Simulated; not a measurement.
This guess for La5Lu2F is about to be relaxed.

```yaml
crystal:
  lattice:
    - [3.60000, 0.00000, 0.00000]
    - [-1.80000, 3.11769, 0.00000]
    - [0.00000, 0.00000, 18.10000]
  atoms:
    - { symbol: La, position: [0.00000, 0.00000, 0.21430] }
    - { symbol: La, position: [0.66667, 0.33333, 0.92860] }
    - { symbol: La, position: [0.33333, 0.66667, 0.07140] }
    - { symbol: La, position: [0.00000, 0.00000, 0.78570] }
    - { symbol: La, position: [0.00000, 0.00000, 0.50000] }
    - { symbol: Lu, position: [0.66667, 0.33333, 0.35710] }
    - { symbol: Lu, position: [0.33333, 0.66667, 0.64290] }
    - { symbol: F, position: [0.00000, 0.00000, 0.00000] }
```

The calculation used DFT PBE, scalar-relativistic, plane waves, PAW. Cutoff 420 eV, Gaussian smearing, Γ-centred meshes. Cell and atoms relax first on a coarse mesh, the cell is then made exact in the group found at 0.06 to 0.08 Å, and last on a converged mesh; the steps can't lower the symmetry of their start. No spin polarisation.

A guess keeps its type if space group and coordination stay and the shape of the cell changes little (axis ratios within about 15 %, angles within 6°); the volume may change.

Problem. Does it keep its structure type, or change into something else?

Solution. It keeps its type. The symmetry stays P-3m1 (No. 164). The volume per atom grows by 21.0 %, from 25.4 to 30.7 Å³. The shortest distance goes from 2.45 Å (La–F) to 2.72 Å (La–F). The ratio c/a of the conventional cell changes by a factor of 1.13. Counting neighbours within 15 % of an atom's shortest distance, the start has F 6, La 3/12, Lu 12 and the end F 6, La 3/12, Lu 12.

Formation energies are uncorrected and refer to the elements' standard structures at the same level (F₂ as a molecule).

Problem. At what energy does it end?

Solution. −0.56 eV/atom. Whether it is stable depends on the other phases of the system, which aren't compared here.

The last run used a 12×12×2 mesh (in the run's order of axes) for its 8-atom cell and Gaussian smearing of 0.10 eV. The cell is a metal run without spin; a magnetic state may lie lower. A later test with randomly moved atoms came back to the same energy, though modes that don't fit the test's cell weren't probed.

In counts of neighbours, a slash parts the counts of unlike sites.

Of two of the runs behind this (PBE cell relaxation; inputs of 8 atoms), the shorter took 3.7 min of wall time and the longer 12 min, on one thread of Intel Xeon at 2.5 GHz (Skylake/Cascade Lake). Launch command: `dft run input.yaml --threads 1 --pin off --max-ram 2560MiB --backend cpu --events-out ev --progress --plain --runs-dir out`. The hosts were shared, so the times are rough. The program was a development build.
